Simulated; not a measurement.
Input and command of a plane-wave DFT calculation:

```yaml
crystal:
  lattice:
    - [1.5955886258, 0.9212135226, 4.8190858219]
    - [-1.5955886258, 0.9212135226, 4.8190858219]
    - [0.0, -1.8424270452, 4.8190858219]
  atoms:
    - { symbol: "Y", position: [0.0, 0.0, 0.0] }
    - { symbol: C, position: [0.75, 0.75, 0.75], spin: 1.0 }
    - { symbol: C, position: [0.25, 0.25, 0.25], spin: 1.0 }
basis:
  ecutwfc: 420
kpoints:
  mp_grid: { grid: [6, 6, 6] }
hamiltonian:
  xc: pbe
scf:
  occupations: { method: gaussian, width: 0.1 }
  lower_state_search: "off"
output:
  forces: true
  stress: true
  eigenvalues: true
  populations: true
magnetization:
  spin_polarized: true
```

```bash
dft run input.yaml --threads 1 --pin off --max-ram 2560MiB --backend cpu --events-out ev --progress --plain --runs-dir out
```

Processor: Arm Neoverse V2, 1 thread, on a host shared with other jobs.

Q: How long does it run, and how much memory does it take?

A: About 4.8 s on 1 thread of Arm Neoverse V2, on a shared host, peak memory 0.3 GiB. It solves 15 bands at 32 k points (the mesh reduced by the symmetry that the task leaves, which can be less than the crystal's) with about 827 plane waves, in 19 SCF iterations.
